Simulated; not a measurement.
Input

```yaml
crystal:
  lattice:
    - [4.052459318, 0.0, 0.0]
    - [-2.026229659, 3.5095327172, 0.0]
    - [0.0, 0.0, 2.4841575619]
  atoms:
    - { symbol: Fe, position: [0.0, 0.0, 0.0] }
    - { symbol: Fe, position: [0.3333333333, 0.6666666667, 0.5] }
    - { symbol: Fe, position: [0.6666666667, 0.3333333333, 0.5] }
hamiltonian:
  xc: blyp
  pseudopotentials:
    kind: paw
    paw:
      Fe: "pseudopotentials/Fe.paw"
basis:
  ecutwfc: 420
  fft_grid_basis: typed
kpoints:
  mp_grid: { grid: [9, 9, 13], shift: [0, 0, 0] }
magnetization:
  spin_polarized: false
scf:
  occupations: { method: fermi_dirac, width: 0.1 }
relax:
  max_steps: 60
  f_tol: 0.01
  cell: {}
output:
  write_density: true
  write_potential: true
  elf: true
  volumetric_format: npy
```

Terminal output

```
Engine: dft, aarch64-unknown-linux-gnu
Pseudopotentials: kind: paw
Pseudopotential: Fe, paw, valence charge 16, recommended cutoff 420 eV (normal) 
Functional definition: BLYP
  parameter beta = 0.0042
  parameter a = 0.04918
  parameter b = 0.132
  parameter c = 0.2533
  parameter d = 0.349
  exchange = b88_x(beta = beta)
  correlation = lyp_c(a = a, b = b, c = c, d = d)
Crystal: 3 atoms, lattice volume = 35.330 Å³
Basis set: ecut = 420 eV, 681 PW (Γ), exchange–correlation on 60×60×36 points (8 copies of the dense FFT grid, shifted against one another)
Bands: 29, of which v1, the nominal top of the filled ones, is band 24 counted from 1 (23 counted from 0)
Symmetry: 24 space group operations
Space group: P6/mmm (ITA 191), of the structure as read, at distance tolerance 3.3e-5 Å
k-points: 84 of 1053
Non-local potential: Fe, projectors of the file, l = 0: 3, l = 1: 2, l = 2: 3, l = 3: 1
PAW form: soft (Blöchl's): semilocal exchange-correlation on the pseudo side does not see the compensation charge
PAW frozen core: Fe, regenerated for the run's functional, and the local potential with it (the file was generated under x = pbe(κ = 0.804, μ = 0.2195149727645171), c = pbe(β = 0.06672455060314922))
PAW one-centre angular grid: Fe, 590 points (default); XC on 64 Gauss nodes
Initial density: superposition of atomic densities (neutral atoms: chi_scale 0, normalization atom), corrected by the library's trained network
Initial wavefunctions: pseudopotential atomic-orbital guess
Functional: x = b88, c = lyp
SCF iter   1: F=—  HF=-13463.655360 eV  |F-HF|=—  |Δ(HF+E_count)|=         —  Δρ=3.18e-2  dr2=2.59e-1  ethr=1.77e-3  ⟨swp⟩=5.3  Hψ=17341  notcnv=0  defer=59
automatic band count: the SCF goes on with 34 bands, as 29 were too few: the levels above may hold too much charge
SCF iter   2: F=—  HF=-13463.618550 eV  |F-HF|=—  |Δ(HF+E_count)|=   3.68e-2  Δρ=1.63e-2  dr2=8.09e-2  ethr=5.40e-4  ⟨swp⟩=2.0  Hψ=3965  notcnv=0  defer=84
SCF iter   3: F=—  HF=-13463.604964 eV  |F-HF|=—  |Δ(HF+E_count)|=   1.36e-2  Δρ=4.10e-3  dr2=5.14e-3  ethr=1.69e-4  ⟨swp⟩=2.0  Hψ=4236  notcnv=0  defer=84
SCF iter   4: F=—  HF=-13463.604832 eV  |F-HF|=—  |Δ(HF+E_count)|=   1.32e-4  Δρ=1.79e-3  dr2=3.07e-4  ethr=1.07e-5  ⟨swp⟩=1.0  Hψ=2772  notcnv=0  defer=84
...
basis re-selected at this cell: Δ(F+E_penalty+E_count) = +3.952e-6 eV, ΔP = -0.000 GPa vs the last step (what re-selecting the basis moved, of the pressure what is left beyond the Pulay correction that the steps carried, after the strain that the cell walked since its last selection, with what the two solves' SCF thresholds leave and, on support functions, any second-order correction that the steps lacked; it is no measure of the basis error at this ecutwfc). This SCF's stress stands 5.05e-4 GPa from its target on what of the cell is left free (relax.cell.stress_tol is 5.00e-2 GPa) and its largest allowed force component is 1.11e-16 eV/Å (relax.f_tol is 1.00e-2 eV/Å): within both
SCF converged after 7 iterations
Free energy (F): -13463.780375 eV
Harris-Foulkes:  -13463.780375 eV  (|F-HF|=0.00e0)
Internal energy: -13463.590179 eV  (E = F + TS)
E sigma→0 (E₀):  -13463.685277 eV
Entropy (-TS):   -0.190196 eV (-63.399 meV/atom)
Fermi energy:    20.122590 eV
--- Per-component energies (eV) ---
  E_band       = -569.614454
  E_kinetic    = 1063.087399
  E_local      = -6053.790764  (includes V_loc(G=0)·N_el)
  E_nonlocal   = 640.042331
  E_hartree    = 2559.177159
  E_xc         = -350.958601
  E_vxc        = -451.132638  (∫ρ·V_xc dr)
  E_paw        = -4123.161985  (= ΣΔE_a)
  E_vpaw       = -886.177433  (= ΣTr[D̂ρ^β])
  E_aug_tail   = 0.002333  (compensation charges beyond the density's cutoff)
  E_ewald      = -7198.017899
  E_core_change = 0.029847  (= ΣΔE_core)
  E_smearing   = -0.190196  (= −TS)
  E_closure    = -0.000000  (closes the sum)
  Σ components = -13463.780375   (vs F -13463.780375, Δ=0.00e0)
--- Forces (eV/Å), atoms counted from 1 ---
  atom   1  Fe     0.00000000    -0.00000000     0.00000000
  atom   2  Fe     0.00000000    -0.00000000    -0.00000000
  atom   3  Fe     0.00000000     0.00000000     0.00000000
  max |Σ_I F_I| component: 2.10e-30 eV/Å
--- Stress (GPa, compression-positive) ---
       -0.000413       0.000000       0.000000
       -0.000000      -0.000413       0.000000
        0.000000       0.000000      -0.000505
  P = ⅓ Tr σ = -0.0004 GPa (-0.004 kbar)
--- Band table (eV; the first three rows and the last of 84) ---
  k-point 0: bands = ["-66.9351", "-66.7785", "-66.7437", "-33.2800", "-33.2800", "-33.0103", "-33.0103", "-32.8732", "-32.7442", "-32.7420", "-32.7420", "-32.7276", "11.5432", "15.9848", "17.4682", "17.4682", "17.5053", "17.5053", "17.9386", "18.4495", "18.8641", "18.8641", "19.2915", "19.2915", "19.3738", "19.3738", "21.0288", "21.0288", "27.8879", "27.8879", "27.9251", "27.9251", "30.5134", "30.6258"]
  k-point 1: bands = ["-66.9326", "-66.7767", "-66.7423", "-33.2780", "-33.2780", "-33.0051", "-33.0051", "-32.8887", "-32.7597", "-32.7458", "-32.7441", "-32.7441", "11.7065", "16.0851", "17.3676", "17.3676", "17.4252", "17.4252", "18.1027", "18.5560", "18.7488", "18.7488", "19.3777", "19.3777", "19.4736", "19.4736", "20.9898", "20.9898", "28.0585", "28.0585", "28.0656", "28.0656", "30.5408", "30.6365"]
  k-point 2: bands = ["-66.9254", "-66.7716", "-66.7385", "-33.2727", "-33.2727", "-32.9902", "-32.9902", "-32.9313", "-32.8027", "-32.7963", "-32.7506", "-32.7506", "12.1834", "16.3556", "17.0941", "17.0941", "17.2175", "17.2175", "18.5735", "18.6362", "18.6362", "18.8713", "19.3626", "19.3626", "19.7710", "19.7710", "20.9048", "20.9048", "28.4696", "28.4696", "28.5464", "28.5464", "30.5478", "30.6632"]
  k-point 83: bands = ["-66.8183", "-66.8183", "-66.7203", "-33.3527", "-33.1076", "-33.1076", "-33.0338", "-33.0338", "-32.9877", "-32.8455", "-32.8455", "-32.7626", "15.4861", "16.7175", "16.7175", "16.7606", "17.1449", "17.1449", "18.2392", "18.2392", "18.8542", "18.8542", "19.7157", "20.7248", "21.0882", "21.1746", "21.1746", "22.2058", "24.6008", "24.6008", "27.8790", "27.8790", "28.8188", "36.6919"]
--- Relaxed structure (6 steps of the walk, 6 accepted, 2 SCFs on fresh bases) ---
  F+E_penalty+E_count = -13463.78037499 eV   max|allowed force component| = 1.110e-16 eV/Å   (the final SCF, on the basis selected at the relaxed cell)
  cell:  # Å, volume = 32.5594 Å³
    - [3.906133846889871, 1.9356592809114106e-35, 0.0]
    - [-1.9530669234449356, 3.382811141988863, 0.0]
    - [0.0, 0.0, 2.46406006020111]
  atoms:
    - { symbol: Fe, position: [-7.158645785569716e-36, 1.52436401999146e-36, 0.0] }
    - { symbol: Fe, position: [0.33333333333333326, 0.6666666666666665, 0.5] }
    - { symbol: Fe, position: [0.6666666666666666, 0.33333333333333326, 0.5] }
```

Time and hardware: the BLYP relaxation behind this (3 atoms in its input) needed 23 s (wall time) on 2 threads (processor not recorded). The program was a development build.
